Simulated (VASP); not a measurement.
AlP:

```
CELL_PARAMETERS angstrom
3.85488 0.00000 0.00000
0.00000 5.45162 0.00000
0.00000 0.00000 3.91842
ATOMIC_POSITIONS crystal
Al 0.00000 0.00124 0.00000
Al 0.50000 0.50124 0.50000
P 0.00000 0.24876 0.50000
P 0.50000 0.74876 0.00000
```

The cell was built by a generator and isn't the measured one.

Base run:

| Item | Value |
| --- | --- |
| Program | VASP 6.6.1 |
| Functional | PBE0 |
| Potentials or basis | VASP PAW PBE potentials, release 64 (Al, P) |
| Cutoff | 520 eV |
| k mesh | 5 × 4 × 5 |
| Occupations | gaussian, width 0.02 eV |
| Spin | no spin polarisation |

Its results: band gap on the k mesh 2.89 eV; pressure -0.6 GPa; largest force 0.007 eV/Å.

Task: The run is repeated on the same cell with these changes: functional from PBE0 to HSE06. What comes out?

Result: Band gap on the k mesh 2.21 eV; pressure -0.5 GPa; largest force 0.007 eV/Å.

Caveats: the PAW data sets were made with another functional, which shifts forces and pressure a little.

Wall time of the runs with 4 atoms in the input: PBE0 band structure, 18 min; HSE06 band structure, 20 min. They ran on 4 MPI ranks of Intel Xeon 6975P-C (Granite Rapids). Launch command: `mpirun -np 4 vasp_std > vasp.out`. This isn't a like-for-like benchmark. The hosts were shared with other jobs.
